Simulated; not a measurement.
Kick test of a cell of MgZn2O3

The cell was found from a structure generator's guess, not taken from experiment.

Theory: DFT PBE, scalar-relativistic, plane waves, PAW. Cutoff 420 eV; k points 12×12×2 on the computed 12-atom cell (Γ-centred); Gaussian smearing, width 0.02 eV; no spin polarisation.

The cell below (12 atoms, space group P6_3mc (No. 186)) is relaxed within its symmetry.

```yaml
crystal:
  lattice:
    - [3.29058, 0.00000, 0.00000]
    - [-1.64529, 2.84972, 0.00000]
    - [0.00000, 0.00000, 15.71594]
  atoms:
    - { symbol: Mg, position: [0.33333, 0.66667, 0.33176] }
    - { symbol: Mg, position: [0.66667, 0.33333, 0.83176] }
    - { symbol: Zn, position: [0.33333, 0.66667, 0.00000] }
    - { symbol: Zn, position: [0.33333, 0.66667, 0.66773] }
    - { symbol: Zn, position: [0.66667, 0.33333, 0.16773] }
    - { symbol: Zn, position: [0.66667, 0.33333, 0.50000] }
    - { symbol: O, position: [0.33333, 0.66667, 0.12799] }
    - { symbol: O, position: [0.33333, 0.66667, 0.45930] }
    - { symbol: O, position: [0.33333, 0.66667, 0.79532] }
    - { symbol: O, position: [0.66667, 0.33333, 0.29532] }
    - { symbol: O, position: [0.66667, 0.33333, 0.62799] }
    - { symbol: O, position: [0.66667, 0.33333, 0.95930] }
```

For the test it was strained at random (σ = 1.5 % a component), the atoms were moved at random (σ = 0.10 Å), and all was relaxed again on a coarse 6×6×1 mesh (in the run’s order of axes) with 0.10 eV smearing, with no symmetry imposed.

Problem. What happens?

Solution. It returns, within 1 meV/atom of the unmoved cell on that mesh and with the same symmetry when read at 0.1 Å (Cm at 0.01 Å, so small strains and shifts remain). No instability shows in this cell; modes of other wave vectors, which need another repeat, aren't tested.

Wall-clock times with 12 atoms in the input, where recorded: PBE single point, 13 s; PBE cell relaxation (2 runs), 3.4 to 4.6 min each. They ran on one thread of Intel Xeon at 2.5 GHz (Skylake/Cascade Lake). Launch command: `dft run input.yaml --threads 1 --pin off --max-ram 2560MiB --backend cpu --events-out ev --progress --plain --runs-dir out`. The times give a sense of scale, and aren't a controlled comparison. The hosts were shared with other jobs. The program was a development build.
